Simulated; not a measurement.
Energy ranking of Hf₃ZrTe₈ structures

Method: DFT PBE, scalar-relativistic, plane waves, PAW. All cells share a 420 eV cutoff and Γ-centred k meshes spaced at most about 0.3 Å⁻¹ (about 0.25 or finer for metals, 2π included). No spin polarisation.

Energies over the elements count from the elements' standard structures at the same level, with no fitted energy shifts.

These are static total energies at zero pressure. Larger cells and other orderings weren't all tried, so the list isn't exhaustive. For metals, differences of a few meV/atom aren't resolved. No dispersion correction is applied, so the spacing and binding between layers, chains or molecules are poorly described (P2/m at 32.7 Å³/atom, P-3m1 at 32.7 Å³/atom, C2/m), and this can change margins and order among such cells. These runs have no spin–orbit coupling, which can matter for Hf and Te. The reference form of Te is held partly by dispersion forces, which this level lacks.

Invented guesses were relaxed alike, and ends that match in structure were merged. ΔE counts from the first row. Coordination counts Te atoms around Hf and Zr (those within 1.25 times the shortest such distance or 1.15 times the sum of covalent radii, 1.27 where that leaves under three). The ends were matched against large subsets of the Crystallography Open Database and the Materials Project, so a missing match doesn't prove that a structure is unreported.

| # | reached from | type and space group | atoms | Å³/atom | coordination | ΔE (meV/atom) | gap on mesh (eV) | in databases |
| --- | --- | --- | --- | --- | --- | --- | --- | --- |
| 1 | Zr and Hf ordered on cadmium iodide sites | P2/m (No. 10) | 12 | 32.7 | Hf 6, Zr 6 | 0 | 0.00 | no match |
| 2 | Zr and Hf ordered on cadmium iodide sites | P-3m1 (No. 164) | 12 | 32.7 | Hf 6, Zr 6 | 0 | 0.00 | no match |
| 3 | Zr and Hf ordered on cadmium iodide sites | C2/m (No. 12) | 12 | 32.7 | Hf 6, Zr 6 | 0 | 0.00 | no match |
| 4 | Zr and Hf ordered on cadmium iodide sites | P-3m1 (No. 164) | 12 | 32.7 | Hf 6, Zr 6 | 0 | 0.00 | no match |
| 5 | Zr and Hf ordered on cadmium iodide sites | P2/m (No. 10) | 12 | 32.7 | Hf 6, Zr 6 | 0 | 0.00 | no match |

The first two are tied within the noise. The first: Space group P2/m (No. 10), monoclinic, a = 9.944 Å, b = 3.969 Å, c = 9.951 Å, β = 92.2°. Zr has 6 Te at 2.92 Å; around Hf on a site of symmetry m lie 6 Te at 2.89–2.91 Å; Hf on a site of symmetry 2/m is surrounded by 6 Te at 2.90 Å; around Te on its first site lie 3 Hf at 2.90–2.91 Å; Te on its second site has 3 Hf at 2.90 Å; 2 more sites not described. Its energy over the elements is −0.84 eV/atom. It lies below the elements, which doesn't yet make it stable against other compounds or structures. An observed structure of this formula, if there is one, may be missing.

Space group P2/m (No. 10). a = 9.944 Å, b = 3.969 Å, c = 9.951 Å, α = 90.00°, β = 92.16°, γ = 90.00°
| atom | site | symmetry | x | y | z |
| --- | --- | --- | --- | --- | --- |
| Zr | 1h | 2/m | 0.5000 | 0.5000 | 0.5000 |
| Hf | 2m | m | 0.7494 | 0.0000 | 0.7492 |
| Hf | 1b | 2/m | 0.0000 | 0.5000 | 0.0000 |
| Te | 2m | m | 0.7929 | 0.0000 | 0.0398 |
| Te | 2n | m | 0.0428 | 0.5000 | 0.2898 |
| Te | 2m | m | 0.2902 | 0.0000 | 0.5401 |
| Te | 2n | m | 0.5430 | 0.5000 | 0.7917 |

The second: Space group P-3m1 (No. 164), trigonal, a = 3.977 Å, c = 28.638 Å. Zr is surrounded by 6 Te at 2.92 Å; Hf on a site of symmetry 3m has 6 Te at 2.90 Å; Hf on a site of symmetry -3m has 6 Te at 2.90 Å; around Te on its first site lie 3 Hf at 2.90 Å; 3 more sites not described. Counting Te atoms around Hf and Zr, the first and the second both have Hf 6, Zr 6. Shaken at random and relaxed again, row 1 came back. Shaken at random and relaxed again, row 4 came back. Shaken at random and relaxed again, row 5 came back. Cells without such a test can be saddle points.
